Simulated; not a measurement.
## Notes on Yb₂Mg₃Sb₄

```
Sb Yb Mg
1.0
     6.88650    3.97859    0.00338
    -2.29734    3.98178   -0.00187
     4.59618   -0.00264    7.44878
Sb Yb Mg
4 2 3
Direct
  0.20484 0.08569 0.23287
  0.71548 0.63313 0.23392
  0.28367 0.33918 0.76616
  0.79397 0.88125 0.75862
  0.99772 0.02277 0.98818
  0.50501 0.53682 0.01832
  0.52411 0.78680 0.61139
  0.48985 0.18817 0.36952
  0.99083 0.68064 0.36643
```

The numbers come from plane-wave PAW DFT: r2SCAN, no spin polarisation, 500 eV, 3×4×3 Γ-centred k points, methfessel-paxton occupations (width 0.0648 eV). Nothing was relaxed.

- Stress: The pressure is -0.1 GPa (compression positive), so with the atoms held at these fractions the cell is close to zero pressure; the forces are large, so a full relaxation may end otherwise. The principal stresses -0.9, 0.1, 0.4 GPa differ, so its shape would change too.
- Charges: Bader charges in e: Yb +1.46, Mg +1.54, Sb -2.22 to -1.54. In the mean Mg gives up most and Sb takes most.
- Formation energy: -0.67 eV an atom against the elements' usual phases (free molecules for gases, crystals otherwise, with no correction for O₂ or N₂), so it is bound against them; other compounds may still compete. Relaxing would lower it.
- Electronic structure: It is a metal, with about 33 states/eV a cell as the mean within 0.25 eV of the Fermi level, mostly Yb f (87 %).

Origin: a cell with a point defect, so it need not be a known compound. Caveats: no spin polarisation, so a magnetic state may lie lower; the k mesh is coarse if the cell is a metal; f levels without a U or exact exchange are poorly placed.

Time and hardware: the run behind this (9 atoms in its input) needed 3.8 min on 2 threads (processor not recorded). The program was a development build.
